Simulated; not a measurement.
Consider a crystal of ZrO2 in space group P4/mmm (No. 123), with Zr on 1a and 1b; O on 2f and 2g. The cell of ZrO2 is invented: ordered vacancies on the anion sites of rhenium trioxide (occupants of the shared sites, in ratio, O: 4, vacant: 2).

These are results of an electronic-structure code, DFT PBE, scalar-relativistic, plane waves, PAW, not measurements. Cutoff 420 eV, Γ-centred mesh, Gaussian smearing, collinear spin.

The zero of energy is the elements' standard structures at the same level (O₂ as a molecule); no fitted shifts are applied.

Task: Which cell and coordinates does it relax to?

Result:

Space group P4/mmm (No. 123). a = 4.116 Å, b = 4.116 Å, c = 8.166 Å, α = 90.00°, β = 90.00°, γ = 90.00°
```
atom  site  symmetry       x       y       z
  Zr    1a     4/mmm  0.0000  0.0000  0.0000
  Zr    1b     4/mmm  0.0000  0.0000  0.5000
   O    2f      mmm.  0.5000  0.0000  0.0000
   O    2g       4mm  0.0000  0.0000  0.2684
```

Zr on its first site has 4 O at 2.06 Å and 2 O at 2.19 Å; Zr on its second site has 2 O at 1.89 Å; O on a site of symmetry mmm is surrounded by 2 Zr at 2.06 Å; around O on a site of symmetry 4mm lie 1 Zr at 1.89 Å and 1 Zr at 2.19 Å. Another local minimum with the same sites may exist.

Task: And its energy and gap?

Result: The energy over the elements is −1.86 eV/atom, the gap on the 10×10×6 mesh of the 6-atom cell is 0 eV (a metal) and the net moment per atom is 0.16 μB. The moment by site is O 0.4 (×2) μB. Whether it is stable depends on the other phases of the system, which aren't compared here.

The last run used collinear spin and Gaussian smearing of 0.10 eV. The magnetic state reached may not be the lowest. Symmetry constrained the relaxation, so the result can be a saddle point. Site moments count only spheres around the atoms; the net moment includes the space between them.

Wall-clock times with 6 atoms in the input, where recorded: PBE single point (2 runs), 3.9 to 17 s each; PBE cell relaxation (2 runs), 26 s to 5.4 min each. They ran on one thread of Intel Xeon Platinum 8488C (Sapphire Rapids). Launch command: `dft run input.yaml --threads 1 --pin off --max-ram 2048MiB --backend cpu --events-out ev --progress --plain --runs-dir out`. Each time covers all that its run computed. The hosts were shared, so the times are rough. The program was a development build.
